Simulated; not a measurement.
MnPt and its competing phases

Level of theory: DFT PBE, scalar-relativistic, plane waves, PAW. Settings: cutoff 420 eV, Γ-centred meshes spaced at most about 0.3 Å⁻¹, and about 0.25 Å⁻¹ or finer for metals (2π included), Gaussian smearing. Spin is collinear.

Formation energies are uncorrected and refer to the elements' standard structures at the same level.

All energies are static (0 K, no zero-point motion). For metals, differences of a few meV/atom aren't resolved. Spin–orbit coupling, which can matter for Pt, is left out. Another magnetic order may lie lower.

The competitors are the elements and 4 reference phases of this chemical system (from databases or known types: Mn3Pt, MnPt, MnPt2, MnPt3), relaxed at the same level; other known phases may be missing.

The candidate was reached from: MgRh type (Pm-3m).

```cif
data_structure
_symmetry_space_group_name_H-M 'Pm-3m'
_symmetry_Int_Tables_number 221
_cell_length_a 3.1241
_cell_length_b 3.1241
_cell_length_c 3.1241
_cell_angle_alpha 90.000
_cell_angle_beta 90.000
_cell_angle_gamma 90.000
_cell_volume 30.49
loop_
_atom_site_label
_atom_site_type_symbol
_atom_site_symmetry_multiplicity
_atom_site_Wyckoff_symbol
_atom_site_fract_x
_atom_site_fract_y
_atom_site_fract_z
_atom_site_occupancy
Mn1 Mn 1 a 0.00000 0.00000 0.00000 1
Pt1 Pt 1 b 0.50000 0.50000 0.50000 1
```

Question: Is it stable, and against what?

Answer: Not the lowest form: another structure of the same formula lies lower. Its formation energy is -0.288 eV/atom. The lowest competing phase at this composition is this:

| phase | space group | source | share of atoms | ΔE_f (eV/atom) |
| --- | --- | --- | --- | --- |
| MnPt | P4/mmm (No. 123) | Materials Project | 1.0000 | -0.314 |

The candidate lies 26 meV/atom above this phase (27 meV/atom from unrounded values). The guess has relaxed into a known cell: it matches a COD cell. That margin is within the range where metastable phases are often made. Checks: no imaginary mode at Γ (other wave vectors untested). It has the caesium chloride type. It carries parallel moments up to 3.9 μB.
